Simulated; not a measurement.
# Notes on Te2Os

```xyz
12
Lattice="6.3242 -0.0031 -0.0349 -0.0031 6.3182 -0.0159 -0.0349 -0.0159 6.3243" Properties=species:S:1:pos:R:3 pbc="T T T"
Os    0.0962    6.2602   -0.0094
Os    2.9629    0.0437    3.0374
Os    3.2358    3.1076    6.1326
Os    6.1553    3.2033    3.0072
Te    2.2870    2.4119    2.3984
Te    0.5100    3.8598    5.5568
Te    5.5251    0.7161    3.7405
Te    4.0136    5.6313    0.7569
Te    3.9095    4.0266    3.7039
Te    5.6290    2.4741    0.6348
Te    0.5888    5.5963    2.2710
Te    2.4008    0.6008    5.6528
```

The numbers come from plane-wave PAW DFT: PBE, no spin polarisation, 420 eV, 3×3×3 (shifted by 0.5, 0.5, 0 steps) k points, fermi-dirac occupations (width 0.1 eV). Nothing was relaxed.

Forces: The largest is on Te6: 8.72 eV/Å, components (6.24, 3.37, -5.08). It makes 164° with the line to a nearest neighbour, Te10 at 2.36 Å, pointing away from it.
Contacts: Te–Te at 2.36 Å: least valence density 0.87 e/Å³ and ELF 0.69 there, a shared, covalent-like contact. Os–Te at 2.43 Å: least valence density 0.74 e/Å³ and ELF 0.48 there. These are pseudo-fields; inside the PAW spheres they differ from the all-electron ones.
Electronic structure: The gap on the k mesh is 0.97 eV; the mesh may miss the band edges, so the true gap of this level can be smaller.
Band edges: Within 0.7 eV of the edges, the states project mainly on Os d (70 %) and Te p (23 %) below the gap and on Os d (47 %) and Te p (35 %) above it.
Formation energy: 0.37 eV an atom against the elements' usual phases (free molecules for gases, crystals otherwise, with no correction for O₂ or N₂), so at this geometry it isn't bound against them. Relaxing would lower it.
Stress: The pressure is 17.4 GPa (compression positive), so with the atoms held at these fractions the cell would first expand; the forces are large, so a full relaxation may end otherwise. The principal stresses 14.3, 17.5, 20.3 GPa differ, so its shape would change too.

Origin: a strained cell with displaced atoms, so it need not be a known compound. Caveats: an odd or shifted mesh can miss the band edges, so this level's true gap may be smaller; no spin-orbit coupling, which can shift this gap by tenths of an eV; atoms or cell far from equilibrium.

Run time: the run behind this (12 atoms in its input) took 1.9 min on 2 threads (processor not recorded). Command: `dft run input.yaml --threads 2 --pin off --max-ram 2560MiB --backend cpu --events-out ev --progress --plain --runs-dir out`. The program was a development build.
